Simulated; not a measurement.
ThRu2 (MgCu2-type structure)

Computed with an electronic-structure code (plane waves, PAW, 420 eV cutoff): PBE, scalar-relativistic, no spin polarisation, 8×8×8 k-mesh, Gaussian smearing of 0.05 eV; PAW files: the program's generated set soft_2.

```xyz
6
Lattice="0.0000 3.8344 3.8344 3.8344 0.0000 3.8344 3.8344 3.8344 0.0000" Properties=species:S:1:pos:R:3 pbc="T T T"
Th    5.7516    5.7516    5.7516
Th    3.8344    3.8344    3.8344
Ru    0.9586    0.9586    0.9586
Ru    0.9586    2.8758    2.8758
Ru    2.8758    0.9586    2.8758
Ru    2.8758    2.8758    0.9586
```

The start was a prototype's sites filled with these elements; the Crystallography Open Database holds the compound in this structure.

The cell is relaxed to zero pressure at this level.

The cell has space group Fd-3m (read at 0.01 Å). In it the stress is 0.00, 0.00, 0.00, 0.00, 0.00, 0.00 GPa and the largest force component 0.000 eV/Å. Each change below starts from this cell, without further relaxation. Stress is in GPa, positive in compression, in the order xx, yy, zz, yz, xz, xy; energies are counted from the cell above and are free energies with the smearing's entropy, which match forces and stress in a metal.

Problem. What happens when atom 3 (Ru) is moved by 0.08 Å along z?

Solution. The energy changes by 15.0 meV per cell, and the force on it along the shift is -0.376 eV/Å (−F/u = 4.70 eV/Å²). Stress: 0.15, 0.15, 0.09, 0.04, 0.04, 0.01.
```
atom  Fx (eV/Å)      Fy      Fz
 Th1     -0.064  -0.064   0.076
 Th2     -0.059  -0.059   0.083
 Ru3     -0.115  -0.115  -0.376
 Ru4     -0.038   0.239   0.168
 Ru5      0.239  -0.038   0.168
 Ru6      0.037   0.037  -0.118
```
In a harmonic crystal the energy would rise by −½F·u = ½ × 4.70 × 0.08² eV = 15.0 meV, which matches.

Problem. What happens when atom 1 (Th) is moved by 0.02 Å along x?

Solution. The energy changes by 1.2 meV per cell, and the force on it along the shift is -0.124 eV/Å (−F/u = 6.21 eV/Å²). Stress: 0.00, 0.01, 0.01, -0.06, 0.00, 0.00.
| atom | Fx (eV/Å) | Fy | Fz |
| --- | --- | --- | --- |
| Th1 | -0.124 | 0.000 | 0.000 |
| Th2 | 0.044 | 0.000 | 0.000 |
| Ru3 | 0.020 | -0.015 | -0.015 |
| Ru4 | 0.020 | 0.015 | 0.015 |
| Ru5 | 0.019 | 0.015 | -0.015 |
| Ru6 | 0.019 | -0.015 | 0.015 |
In a harmonic crystal the energy would rise by −½F·u = ½ × 6.21 × 0.02² eV = 1.2 meV, which matches.

Problem. What stress follows from an engineering strain of -2 % in xy, atoms carried along?

Solution. -0.03, -0.03, 0.14, 0.00, 0.00, 0.32 GPa; the energy changes by 2.1 meV per cell.
| atom | Fx (eV/Å) | Fy | Fz |
| --- | --- | --- | --- |
| Th1 | 0.000 | 0.000 | 0.046 |
| Th2 | 0.000 | 0.000 | -0.046 |
| Ru3 | 0.000 | 0.000 | 0.000 |
| Ru4 | 0.000 | 0.000 | 0.000 |
| Ru5 | 0.000 | 0.000 | 0.000 |
| Ru6 | 0.000 | 0.000 | 0.000 |
The change of the stress over the strain gives a clamped-atom stiffness of about 16.1 GPa for this component.
In a harmonic crystal the energy would rise by V(½Cε² − σ₀ε), with σ₀ the stress of the unstrained cell, = 2.3 meV, close to the run's value; the rest is anharmonic or numerical.

Problem. A single strain component, atoms carried along, gave the stress 3.76, 3.61, 3.61, 0.00, 0.00, 0.00. Which component, and about how large?

Solution. An engineering strain of -2 % in xx; the energy changes by 25.7 meV per cell.

Problem. All atoms and the cell are disturbed at random:
```xyz
6
Lattice="-0.0190 3.9090 3.8118 3.8459 0.0526 3.7401 3.8772 3.8687 0.0213" Properties=species:S:1:pos:R:3 pbc="T T T"
Th    5.9235    5.9585    5.5014
Th    3.9031    3.9636    3.7790
Ru    0.8937    0.9512    1.0707
Ru    0.9055    2.9564    2.7975
Ru    2.9402    0.8845    2.9473
Ru    2.7682    2.9040    0.9435
```
Give the energy change, the stress and the forces.

Solution. 467.0 meV per cell; stress 3.03, 3.74, 3.41, -0.66, 0.17, 0.62 GPa.
```
atom  Fx (eV/Å)      Fy      Fz
 Th1     -1.377  -0.306   1.111
 Th2     -0.349   0.011  -0.443
 Ru3      0.851  -0.208  -0.342
 Ru4      0.873   0.140   0.344
 Ru5     -0.275   1.336  -1.195
 Ru6      0.276  -0.974   0.525
```

Problem. All atoms and the cell are disturbed at random:
```xyz
6
Lattice="-0.0161 3.8536 3.7550 3.7861 -0.0034 3.7424 3.8171 3.8720 -0.0345" Properties=species:S:1:pos:R:3 pbc="T T T"
Th    5.6727    5.7746    5.6065
Th    3.8092    3.8779    3.7155
Ru    0.9311    0.9610    0.9301
Ru    0.9712    2.8927    2.7969
Ru    2.8291    0.9998    2.7977
Ru    2.8576    2.8688    0.9449
```
Give the energy change, the stress and the forces.

Solution. 54.9 meV per cell; stress 3.24, 3.13, 3.38, 0.17, 0.21, -0.20 GPa.
```tsv
atom	Fx (eV/Å)	Fy	Fz
Th1	0.251	0.239	-0.039
Th2	-0.075	-0.116	0.190
Ru3	-0.130	-0.140	-0.136
Ru4	-0.414	0.229	0.202
Ru5	0.175	-0.493	0.258
Ru6	0.194	0.281	-0.475
```

These numbers lack spin–orbit coupling.

Timing: 7 timed runs behind this (PBE single point; inputs of 6 atoms) took 3.8 to 29 s of wall time each (median 18 s), on 4 threads of Arm Neoverse V2. Launch command: `dft run input.yaml --threads 4 --pin off --max-ram 8192MiB --backend cpu --events-out ev --progress --plain --runs-dir out`. The hosts were shared, and the program was a development build.
